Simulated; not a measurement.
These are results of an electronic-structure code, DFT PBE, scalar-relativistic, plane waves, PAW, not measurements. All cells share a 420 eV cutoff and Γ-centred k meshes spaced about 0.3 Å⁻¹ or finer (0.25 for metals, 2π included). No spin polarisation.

Relaxed structures of In₃O, with energies over the first row. Coordination counts In atoms around O (those within 1.25 times the shortest such distance or 1.15 times the sum of covalent radii; the shortest distance is added where it is long for a bond).

```
#      form                sites  V (Å³/atom)    coordination  ΔE (meV/atom)
1      P3m1  In 1b, 1b, 1c; O 1a         22.7             O 3              0
2     P-3m1      In 2d, 1b; O 1a         21.9  O 6 from 2.5 Å             22
3    P4/mbm      In 4g, 2a; O 2c         24.5             O 4             47
4  P6_3/mcm          In 6g; O 2b         22.1  O 6 from 2.5 Å             68
```

A further structure, relaxed alike:

```yaml
crystal:
  lattice:
    - [3.92979, 0.00000, 0.00000]
    - [0.00000, 3.92979, 0.00000]
    - [0.00000, 0.00000, 11.59150]
  atoms:
    - { symbol: In, position: [0.50000, 0.00000, 0.90905] }
    - { symbol: In, position: [0.00000, 0.50000, 0.09095] }
    - { symbol: In, position: [0.00000, 0.50000, 0.42018] }
    - { symbol: In, position: [0.50000, 0.00000, 0.26887] }
    - { symbol: In, position: [0.50000, 0.00000, 0.57982] }
    - { symbol: In, position: [0.00000, 0.50000, 0.73113] }
    - { symbol: O, position: [0.50000, 0.50000, 0.00000] }
    - { symbol: O, position: [0.00000, 0.00000, 0.00000] }
```

Problem. Where does it fall in the ranking, and at what energy?

Solution. It is the lowest, 17 meV/atom below row 1, with space group P4/nmm (No. 129) and 22.4 Å³/atom. Counting In atoms around O, this cell has O 4 and row 1 has O 3. In on its first site is surrounded by 4 O at 2.23 Å, 8 In at 3.46–3.49 Å and 5 In at 3.82–3.93 Å; In on its second site has 8 In at 3.29–3.34 Å, 1 In at 3.60 Å and 5 In at 3.82–3.93 Å; around In on its third site lie 9 In at 3.29–3.60 Å and 4 O at 3.68 Å; O has 4 In at 2.23 Å, 4 O at 2.78 Å and 4 In at 3.68 Å.

The k mesh leaves some 4 meV/atom of noise in the energy of each metallic cell. In P3m1, P-3m1 an odd number of electrons in the primitive cell allows no gap without spin; a larger cell or a magnetic state could open one. Trial moments fell under 0.15 μB along the way in P4/nmm, P3m1, P-3m1, P4/mbm and P6_3/mcm; another start might hold them. With atoms moved at random, row 1 (by 60 meV/atom) and row 2 (by 83 meV/atom) fell into a lower structure. Row 3, row 4 and the further cell had no clear such test and can be saddle points. Some structure types and database cells were kept out of the candidates from the start, so a known form may be missing.

Wall times with 4 to 8 atoms in the input, where recorded: PBE single point (10 runs), 3.9 to 15 s each; PBE cell relaxation (5 runs), 28 s to 2.8 min each. They ran on one thread of Intel Xeon 6975P-C (Granite Rapids). Launch command: `dft run input.yaml --threads 1 --pin off --max-ram 2560MiB --backend cpu --events-out ev --progress --plain --runs-dir out`. The times give a sense of scale, and aren't a controlled comparison. The hosts were shared, so the times are rough. The program was a development build.
